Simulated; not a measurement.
Cu Kα1 powder pattern (kinematic, no thermal factors).
2θ (°) (relative intensity): 17.47 (6), 19.36 (27), 24.51 (5), 34.94 (100), 35.35 (46), 39.31 (3), 40.25 (8), 43.49 (1), 48.18 (6), 50.24 (33), 50.55 (61), 53.59 (1), 54.34 (2), 60.88 (6), 62.92 (30), 66.12 (1), 66.25 (2), 72.16 (2), 73.79 (10), 74.79 (4), 77.14 (1), 82.75 (2), 84.32 (14), 84.56 (13), 85.29 (11), 88.78 (2)

The pattern is computed from a structure relaxed with DFT PBE, scalar-relativistic, plane waves, PAW. No spin polarisation. Its elements are Mg, Ni, S.

**Question.** Give the structure.

**Answer.** Mg₃NiS₄.
Space group I4/mmm (No. 139). a = 5.132 Å, b = 5.132 Å, c = 10.147 Å, α = 90.00°, β = 90.00°, γ = 90.00°
| atom | site | symmetry | x | y | z |
| --- | --- | --- | --- | --- | --- |
| Mg | 4d | -4m2 | 0.0000 | 0.5000 | 0.2500 |
| Mg | 2b | 4/mmm | 0.5000 | 0.5000 | 0.0000 |
| Ni | 2a | 4/mmm | 0.0000 | 0.0000 | 0.0000 |
| S | 4c | mmm. | 0.0000 | 0.5000 | 0.0000 |
| S | 4e | 4mm | 0.0000 | 0.0000 | 0.2304 |

A pattern alone doesn't exclude other cells with like lines; this is the one computed.

The cell was found from a structure generator's guess, not taken from experiment.

Wall-clock times with 8 atoms in the input, where recorded: PBE cell relaxation, 3.6 min; PBE single point, 5.7 min. They ran on one thread of Intel Xeon at 2.5 GHz (Skylake/Cascade Lake). This isn't a like-for-like benchmark. The hosts were shared with other jobs. The program was a development build.
